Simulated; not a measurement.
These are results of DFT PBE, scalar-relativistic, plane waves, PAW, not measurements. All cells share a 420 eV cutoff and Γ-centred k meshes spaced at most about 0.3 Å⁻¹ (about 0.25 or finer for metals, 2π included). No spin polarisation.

Each guess is relaxed in cell and atoms at zero pressure, on a coarse mesh first where it starts far from rest and then on a converged one. The steps can't lower the symmetry of the start, but it can rise. Energies are static (0 K, no zero-point motion).

Two unrelaxed guesses for Sn₂TeAs₂:

A.

Space group P6/mmm (No. 191). a = 5.312 Å, b = 5.312 Å, c = 5.987 Å, α = 90.00°, β = 90.00°, γ = 120.00°
```tsv
atom	site	symmetry	x	y	z
Sn	2c	-6m2	0.3333	0.6667	0.0000
Te	1a	6/mmm	0.0000	0.0000	0.0000
As	2d	-6m2	0.3333	0.6667	0.5000
```

B.

Space group I4/mmm (No. 139). a = 4.841 Å, b = 4.841 Å, c = 11.563 Å, α = 90.00°, β = 90.00°, γ = 90.00°
```tsv
atom	site	symmetry	x	y	z
Sn	4e	4mm	0.0000	0.0000	0.3850
Te	2a	4/mmm	0.0000	0.0000	0.0000
As	4d	-4m2	0.0000	0.5000	0.2500
```

Task: Where do they end, and which end is lower?

Result: B ends lower, by 110 meV/atom. A: P6/mmm at 29.3 Å³/atom → P6/mmm at 28.9 Å³/atom; B: I4/mmm at 27.1 Å³/atom → I4/mmm at 26.6 Å³/atom. Counting As or Te atoms around Sn (for each partner element, those within 1.25 times its shortest distance or 1.15 times the sum of covalent radii, where it is the nearest in units of that sum or under 1.3; a plus sign parts groups by distance over the sum of covalent radii), the end of A has Sn 5 and the end of B has Sn 4+5. End of A. Conventional cell: a = 5.369 Å, c = 5.798 Å. Around Sn lie 2 As at 2.90 Å, 3 Sn at 3.10 Å and 3 Te at 3.10 Å; Te is surrounded by 6 Sn at 3.10 Å; around As lie 2 Sn at 2.90 Å and 3 As at 3.10 Å. End of B. Conventional cell: a = 5.138 Å, c = 10.073 Å. Sn has 4 As at 2.79 Å, 1 Sn at 2.88 Å, 1 Te at 3.59 Å and 4 Te at 3.91 Å; Te has 2 Sn at 3.59 Å, 8 As at 3.60 Å and 8 Sn at 3.91 Å; around As lie 4 Sn at 2.79 Å, 4 Te at 3.60 Å and 4 As at 3.63 Å.

Ends held by symmetry can be saddle points. Neither end is the lowest form computed: that has space group Amm2 (No. 38) and lies 172 meV/atom below the better end. Even the lowest of the cells shown lies +0.18 eV/atom against the elements. These runs have no spin–orbit coupling, which can matter for Te. Some candidate types were left out of the draw beforehand, so a known form may be missing.
